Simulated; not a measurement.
Theory: DFT PBE, scalar-relativistic, plane waves, PAW. All cells share a 420 eV cutoff and Γ-centred k meshes spaced at most about 0.3 Å⁻¹ (about 0.25 or finer for metals, 2π included). No spin polarisation.

Each guess is relaxed in cell and atoms at zero pressure, on a coarse mesh first where it starts far from rest and then on a converged one. The steps can't lower the symmetry of the start, but it can rise. Energies are static (0 K, no zero-point motion).

Two unrelaxed guesses for Zn2CdTe3:

A.

```cif
data_structure
_symmetry_space_group_name_H-M 'I4/mmm'
_symmetry_Int_Tables_number 139
_cell_length_a 5.7033
_cell_length_b 5.7033
_cell_length_c 9.9704
_cell_angle_alpha 90.000
_cell_angle_beta 90.000
_cell_angle_gamma 90.000
_cell_volume 324.31
loop_
_atom_site_label
_atom_site_type_symbol
_atom_site_symmetry_multiplicity
_atom_site_Wyckoff_symbol
_atom_site_fract_x
_atom_site_fract_y
_atom_site_fract_z
_atom_site_occupancy
Zn1 Zn 4 e 0.50000 0.50000 0.22078 1
Cd1 Cd 2 b 0.50000 0.50000 0.00000 1
Te1 Te 4 d 0.00000 0.50000 0.25000 1
Te2 Te 2 a 0.00000 0.00000 0.00000 1
```

B.

```cif
data_structure
_symmetry_space_group_name_H-M 'P6_3mc'
_symmetry_Int_Tables_number 186
_cell_length_a 4.1841
_cell_length_b 4.1841
_cell_length_c 20.7127
_cell_angle_alpha 90.000
_cell_angle_beta 90.000
_cell_angle_gamma 120.000
_cell_volume 314.04
loop_
_atom_site_label
_atom_site_type_symbol
_atom_site_symmetry_multiplicity
_atom_site_Wyckoff_symbol
_atom_site_fract_x
_atom_site_fract_y
_atom_site_fract_z
_atom_site_occupancy
Zn1 Zn 2 b 0.33333 0.66667 0.00035 1
Zn2 Zn 2 b 0.33333 0.66667 0.66701 1
Cd1 Cd 2 b 0.33333 0.66667 0.33368 1
Te1 Te 2 b 0.33333 0.66667 0.12465 1
Te2 Te 2 b 0.33333 0.66667 0.45799 1
Te3 Te 2 b 0.33333 0.66667 0.79132 1
```

Question: Where do they end, and which end is lower?

Answer: B ends lower, by 0.56 eV/atom. A: I4/mmm at 27.0 Å³/atom → I4/mmm at 28.2 Å³/atom; B: P6_3mc at 26.2 Å³/atom → P6_3mc at 31.7 Å³/atom. Counting Te atoms around Cd and Zn (those within 1.25 times the shortest such distance or 1.15 times the sum of covalent radii, 1.27 where that leaves under three; the shortest distance is added where it exceeds 1.18 times the sum of covalent radii), the end of A has Zn 5, Cd 12 from 3.9 Å and the end of B has Zn 4, Cd 4. End of A. Conventional cell: a = 5.554 Å, c = 10.977 Å. Zn has 5 Te at 2.74–2.78 Å and 1 Cd at 2.75 Å; Cd has 2 Zn at 2.75 Å; Te on a site of symmetry -4m2 has 4 Zn at 2.78 Å; 1 more site not described. End of B. Conventional cell: a = 4.457 Å, c = 22.111 Å. Zn on its first site has 4 Te at 2.69–2.71 Å; Cd is surrounded by 4 Te at 2.81–2.85 Å; Te on its first site has 4 Zn at 2.69–2.71 Å; 3 more sites not described.

Ends held by symmetry can be saddle points. Neither end is the lowest form computed: that has Zn and Cd ordered on zinc blende sites, space group P3m1 (No. 156) and lies 5 meV/atom below the better end. Spin–orbit coupling, which can matter for Te, is left out. Some candidate types were left out of the draw beforehand, so a known form may be missing.
